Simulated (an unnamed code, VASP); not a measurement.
# One calculation of MgF2, two programs

INCAR

```
SYSTEM = MgF2
PREC     = Accurate       ! precision mode
ENCUT    = 520            ! plane-wave cutoff, eV
EDIFF    = 1E-6           ! SCF threshold, eV
ISMEAR   = 0              ! smearing method
SIGMA    = 0.1            ! smearing width, eV
LREAL    = .False.        ! projectors in reciprocal space
LASPH    = .True.         ! aspherical terms in the spheres
NELM     = 150            ! most SCF steps
ALGO     = Normal         ! electronic algorithm
ISIF     = 2              ! what is computed and relaxed
LWAVE    = .False.        ! write WAVECAR
LCHARG   = .True.         ! write CHGCAR
ISPIN    = 2              ! spin polarisation
MAGMOM   = 0 1 1          ! initial moments
LORBIT   = 11             ! projections on sites
GGA      = PE             ! functional
LELF     = .True.         ! ELF
LVHAR    = .True.       
NBANDS   = 19             ! bands
```

The input KPOINTS:

```
Automatic mesh
0
Gamma
  6 6 6
  0 0 0
```

Contents of POSCAR:

```
MgF2
1.0
    4.3201646600      0.0000000000      0.0000000000
   -2.1600823300      3.7413723500      0.0000000000
    0.0000000000      0.0000000000      2.6430234600
Mg F
1 2
Direct
    0.6666666700      0.3333333300      0.5000000000
    0.0000000000      0.0000000000      0.5000000000
    0.3333333300      0.6666666700      0.0000000000
```

Input for the unnamed code:

```yaml
crystal:
  lattice:
    - [4.32016466, 0.0, 0.0]
    - [-2.16008233, 3.74137235, 0.0]
    - [0.0, 0.0, 2.64302346]
  atoms:
    - { symbol: Mg, position: [0.66666667, 0.33333333, 0.5] }
    - { symbol: F, position: [0.0, 0.0, 0.5], spin: 1.0 }
    - { symbol: F, position: [0.33333333, 0.66666667, 0.0], spin: 1.0 }
basis:
  ecutwfc: 420
kpoints:
  mp_grid: { grid: [6, 6, 6] }
hamiltonian:
  xc: pbe
scf:
  occupations: { method: gaussian, width: 0.1 }
  lower_state_search: "off"
output:
  forces: true
  stress: true
  eigenvalues: true
  populations: true
magnetization:
  spin_polarized: true
```

Change from the starting cell: species swapped into the In2Bi type (P-6m2, No. 187).

Alike in both runs: task single point; functional PBE; k mesh 6 × 6 × 6; occupations gaussian, width 0.1 eV; collinear spin.

```csv
,VASP,unnamed code
version,VASP 6.6.1,unnamed code
potentials or method,"VASP PAW PBE potentials, release 64 (Mg, F)","scalar-relativistic, plane waves, PAW"
plane-wave cutoff (eV),520,420
valence electrons in the cell,16,24
```

```csv
,VASP,unnamed code,unnamed code less VASP
gap on the k mesh at the Fermi level (eV),none,none,-
pressure (GPa),-15.1,-14.7,+0.39
largest component of the traceless stress (GPa),41.91,41.94,+0.029
net moment per atom (μB),0.00,0.00,0.000
```

A gap of «none» marks a metal or a gap that the smearing closes. The two sets of potentials don't hold the same shells in valence. The unnamed code warned: «seeded_moment_not_kept».

Caveats: the k mesh is coarse (spacing up to 0.40 Å⁻¹), so the values aren't converged; so large a pressure means that the cell lies far from this level's equilibrium, or that cutoff or potentials fall short (VASP).

Time and hardware:

|  | unnamed code | VASP |
| --- | --- | --- |
| wall time | 6 s | not given |
| run on | 1 thread | 1 core |
| processor | Intel Xeon Platinum 8375C (Ice Lake) | Intel Xeon Platinum 8375C (Ice Lake) |
| launch command | `dft run input.yaml --threads 1 --pin off --max-ram 2048MiB --backend cpu --events-out ev --progress --plain --runs-dir out` | `mpirun -np 1 vasp_std > vasp.out` |

Each time is that of a single run on a host shared with other jobs, which can slow it. A run may also have computed things that aren't shown. The unnamed code was a development build.
